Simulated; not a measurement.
Runs of the program on TiAs. It takes space group P4/mmm (No. 123, tetragonal). The conventional cell has a = 3.586 Å, b = 3.586 Å, c = 2.809 Å, α = 90.00°, β = 90.00°, γ = 90.00°. Ti (site symmetry 4/mmm) has 4 As at 2.54 Å and 2 Ti at 2.81 Å as nearest neighbours. As (site symmetry 4/mmm) has 4 Ti at 2.54 Å and 2 As at 2.81 Å as nearest neighbours. The cell was built by a generator and needn't be a form met in nature.

| task | level | cell | k mesh | smearing | atoms under strain | gap on the mesh (eV) | pressure (GPa) | relaxed volume (Å³/atom) |
| --- | --- | --- | --- | --- | --- | --- | --- | --- |
| phonons | LDA | as given | 6 × 6 × 7 | fermi-dirac 0.05 eV | - | none | - | - |
| relaxation of cell and atoms | BLYP+D4 | relaxed | 8 × 8 × 9 | fermi-dirac 0.05 eV | - | none | 0.0 | (a) |
| single point | PBE | as given | 8 × 8 × 9 | gaussian 0.029 eV | - | none | 5.0 | - |
| phonons | PBE | as given | 6 × 6 × 7 | fermi-dirac 0.05 eV | - | none | - | - |
| relaxation of cell and atoms | BLYP+D3(BJ) | relaxed | 8 × 8 × 9 | fermi-dirac 0.05 eV | - | none | 0.0 | 18.01 |
| single point | PBE | as given | 8 × 8 × 9 | gaussian 0.03 eV | - | none | 5.0 | - |
| elastic constants | LDA | as given | 6 × 6 × 7 | fermi-dirac 0.05 eV | relaxed | none | -2.9 | - |

Alike in all rows: potentials or basis built-in PAW; no spin polarisation; cutoff (eV) 420.

Fill in the values left out.

(a) 19.03.

Caveats: the PAW data sets come from PBE, with cores solved anew for the run's functional, which leaves a small shift of forces and pressure (some runs); some modes are imaginary (some runs); the plane-wave basis is chosen anew once the cell has moved, so the energies of steps on either side of that aren't comparable (some runs); pairwise dispersion overbinds metals, which lowers pressure and volume (some runs); the elastic tensor has a negative eigenvalue, so either the cell is unstable as it stands or the mesh is too thin (some runs).

A k mesh can miss the band edges, and the runs leave out spin-orbit coupling on As.

A gap of «none» marks a metal or a gap under the smearing width.

Wall time of the runs: PBE single point (2 runs, 2 atoms), 1.2 s each; BLYP+D3(BJ) cell relaxation (2 atoms), 5.6 s; PBE phonon run, 6.9 s; LDA phonon run, 8 s; BLYP+D4 cell relaxation (2 atoms), 8.7 s; LDA elastic-constant run (2 atoms), 9.2 s. They ran on 2 threads of Arm Neoverse V2. Launch command: `dft run input.yaml --threads 2 --pin off --max-ram 5632MiB --backend cpu --events-out ev --progress --plain --runs-dir out`. The times give a sense of scale, and aren't a controlled comparison. The hosts were shared with other jobs. The program was a development build.
